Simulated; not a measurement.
Level of theory: DFT PBE, scalar-relativistic, plane waves, PAW. All cells share a 420 eV cutoff and Γ-centred k meshes spaced about 0.3 Å⁻¹ or finer (0.25 for metals, 2π included). No spin polarisation.

All energies are static (0 K, no zero-point motion).

Compare these two cells of PdPtSe2, each relaxed at this level.

A. Space group P-3m1 (No. 164), trigonal, a = 3.914 Å, c = 5.733 Å. Pd has 6 Se at 2.73 Å and 2 Pt at 2.87 Å; Pt is surrounded by 6 Se at 2.63 Å and 2 Pd at 2.87 Å; Se has 3 Pt at 2.63 Å and 3 Pd at 2.73 Å.

B. Space group Pmmm (No. 47), orthorhombic, a = 3.716 Å, b = 3.724 Å, c = 6.474 Å. Pd is surrounded by 4 Se at 2.48 Å; Pt is surrounded by 4 Se at 2.46 Å; around Se lie 2 Pt at 2.46 Å and 2 Pd at 2.48 Å.

Question: Which would you expect to be lower, and how large is the difference?

Answer: B is lower, by 119 meV/atom. A has Pd and Pt ordered on nickel arsenide sites, space group P-3m1 (No. 164), 19.0 Å³/atom and no gap on its mesh; B has space group Pmmm (No. 47), 22.4 Å³/atom and no gap. Counting Se atoms around Pd and Pt (those within 1.25 times the shortest such distance or 1.15 times the sum of covalent radii, 1.27 where that leaves under three), A has Pd 6, Pt 6 and B has Pd 4, Pt 4. The lower one is the more open, so pressure narrows the difference. Both come from trial cells of a structure search.

Spin–orbit coupling, which can matter for Pt, is left out. Trial moments fell under 0.15 μB along the way in P-3m1 and Pmmm; another start might hold them. With atoms moved at random, B came back. A had no clear such test and can be a saddle point.

Wall-clock times with 4 atoms in the input, where recorded: PBE single point (4 runs), 5.3 to 13 s each; PBE cell relaxation (2 runs), 24 to 45 s each. They ran on one thread of AMD EPYC 9R45 (Zen 5). Launch command: `dft run input.yaml --threads 1 --pin off --max-ram 2560MiB --backend cpu --events-out ev --progress --plain --runs-dir out`. This isn't a like-for-like benchmark. The hosts were shared with other jobs. The program was a development build.
